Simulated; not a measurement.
Computed with an electronic-structure code, DFT PBE, scalar-relativistic, plane waves, PAW. Cutoff 420 eV, Γ-centred meshes of about 0.25 Å⁻¹ or finer for metals and 0.3 Å⁻¹ for insulators (2π included), Gaussian smearing. No spin polarisation.

These are static total energies at zero pressure.

Compare these two cells of Si6B, each relaxed at this level.

1.

```yaml
crystal:
  lattice:
    - [1.86244, 1.07528, 21.44956]
    - [-1.86244, 1.07528, 21.44956]
    - [0.00000, -2.15057, 21.44956]
  atoms:
    - { symbol: Si, position: [0.15999, 0.15999, 0.15999] }
    - { symbol: Si, position: [0.12332, 0.12332, 0.12332] }
    - { symbol: Si, position: [0.68932, 0.68932, 0.68932] }
    - { symbol: Si, position: [0.72624, 0.72624, 0.72624] }
    - { symbol: Si, position: [0.44323, 0.44323, 0.44323] }
    - { symbol: Si, position: [0.40659, 0.40659, 0.40659] }
    - { symbol: Si, position: [0.84001, 0.84001, 0.84001] }
    - { symbol: Si, position: [0.87668, 0.87668, 0.87668] }
    - { symbol: Si, position: [0.31068, 0.31068, 0.31068] }
    - { symbol: Si, position: [0.27376, 0.27376, 0.27376] }
    - { symbol: Si, position: [0.55677, 0.55677, 0.55677] }
    - { symbol: Si, position: [0.59341, 0.59341, 0.59341] }
    - { symbol: B, position: [0.01314, 0.01314, 0.01314] }
    - { symbol: B, position: [0.98686, 0.98686, 0.98686] }
```

2.

```yaml
crystal:
  lattice:
    - [5.13188, 0.00000, 0.00000]
    - [0.00000, 5.13188, 0.00000]
    - [0.00000, 0.00000, 4.58972]
  atoms:
    - { symbol: Si, position: [0.15931, 0.33717, 0.30658] }
    - { symbol: Si, position: [0.84069, 0.66283, 0.30658] }
    - { symbol: Si, position: [0.33717, 0.84069, 0.69342] }
    - { symbol: Si, position: [0.66283, 0.15931, 0.69342] }
    - { symbol: Si, position: [0.50000, 0.50000, 0.00000] }
    - { symbol: Si, position: [0.00000, 0.00000, 0.00000] }
    - { symbol: B, position: [0.00000, 0.00000, 0.50000] }
```

**Question.** Which form is favoured at zero pressure, and by what margin per atom?

**Answer.** Cell 1 is lower, by 228 meV/atom. Cell 1 has Si and B ordered on diamond sites, space group R-3m (No. 166), 18.4 Å³/atom and no gap on its mesh; cell 2 has space group P-4 (No. 81), 17.3 Å³/atom and no gap. Counting Si atoms around B (those within 1.25 times the shortest such distance or 1.15 times the sum of covalent radii, 1.27 where that leaves under three), cell 1 has B 3 and cell 2 has B 6. Cell 1 holds Si–Si nets (shortest 2.32 Å) and B–B pairs (shortest 1.69 Å); cell 2 holds Si–Si nets (shortest 2.34 Å). The lower one is the more open, so pressure narrows the difference. Even the lower one lies +0.21 eV/atom against the reference forms of the elements (uncorrected), so neither is stable at this level. In cell 1, Si on its first site is surrounded by 4 Si at 2.32–2.36 Å; Si on its second site has 4 Si at 2.32–2.36 Å; B is surrounded by 1 B at 1.69 Å and 3 Si at 2.24 Å; 4 more sites not described. In cell 2, Si on a site of symmetry 1 is surrounded by 1 B at 2.11 Å and 3 Si at 2.34–2.39 Å; Si on a site of symmetry -4 has 4 Si at 2.39 Å; B is surrounded by 4 Si at 2.11 Å and 2 Si at 2.29 Å; 1 more site not described. Both come from trial cells of a structure search, whose lowest cell (R-3, 17.8 Å³/atom) lies 72 meV/atom below the lower of the two.

Cells relaxed within their symmetry can be saddle points. Some types were kept out of the candidates beforehand, so the set may lack a known form.

Time and hardware: 3 of the runs behind this (PBE cell relaxation; inputs of 7 to 14 atoms) took 28 s to 4.1 min of wall time each, on one thread of AMD EPYC 9R45 (Zen 5). Launch command: `dft run input.yaml --threads 1 --pin off --max-ram 2560MiB --backend cpu --events-out ev --progress --plain --runs-dir out`. The hosts were shared, so the times are rough. The program was a development build.
